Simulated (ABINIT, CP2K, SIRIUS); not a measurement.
## One calculation of ZrAs, 3 ways

```
CELL_PARAMETERS angstrom
2.94855 0.00000 0.00000
-1.47428 2.55352 0.00000
0.00000 0.00000 5.81008
ATOMIC_POSITIONS crystal
Zr 0.99766 0.00858 0.38639
As 0.99660 0.99094 0.97410
```

The cell comes from a database or a generator and needn't be the stable form of this composition.

Atoms were shifted at random by some hundredths of an Å from the given cell, which wasn't relaxed again for these runs.

Alike in all runs: task single point; functional PBE; k mesh 10 × 10 × 5; occupations fermi-dirac, width 0.05 eV; no spin polarisation; no spin-orbit coupling. Pressure is positive in compression and, in plane waves, holds the error of the finite cutoff.

```csv
program and potentials,plane-wave cutoff (eV),notes,pressure (GPa),largest force (eV/Å),energy over the undisturbed cell (meV/atom)
"ABINIT, JTH PAW PBE v2.0",463,13.5 valence electrons an atom on average,12.77,3.865,-126.20
"SIRIUS, PseudoDojo 0.4.1 PBE standard (scalar relativistic)",1152,13.5 valence electrons an atom on average,12.86,3.873,-
"CP2K, POTENTIAL_UZH Zr GTH-PBE-q12, As GTH-PBE-q5; TZVP-MOLOPT-PBE-GTH basis",-,atomic basis; 8.5 valence electrons an atom on average,13.60,4.014,-130.85
```

Force on atom 1 (Zr), eV/Å:

```csv
program and potentials,x,y,z
"ABINIT, JTH PAW PBE v2.0",-0.061,0.119,3.863
"SIRIUS, PseudoDojo 0.4.1 PBE standard (scalar relativistic)",-0.061,0.119,3.870
"CP2K, POTENTIAL_UZH Zr GTH-PBE-q12, As GTH-PBE-q5; TZVP-MOLOPT-PBE-GTH basis",-0.063,0.124,4.012
```

The pressure spans 12.77 (ABINIT, JTH PAW PBE v2.0) to 13.60 GPa (CP2K, POTENTIAL_UZH Zr GTH-PBE-q12, As GTH-PBE-q5; TZVP-MOLOPT-PBE-GTH basis). The cell lies far from this level's equilibrium. Rows in atomic bases carry the error of their basis and grid, which can be large.

The functional is the same throughout but for its coding, so the spread measures potentials, basis and numerics; runs on potential files found faulty are left out.

Wall times with 2 atoms in the input: PBE single point in ABINIT, 2.8 min, on one thread of Arm Neoverse V1. The times give a sense of scale. The hosts were shared with other jobs.
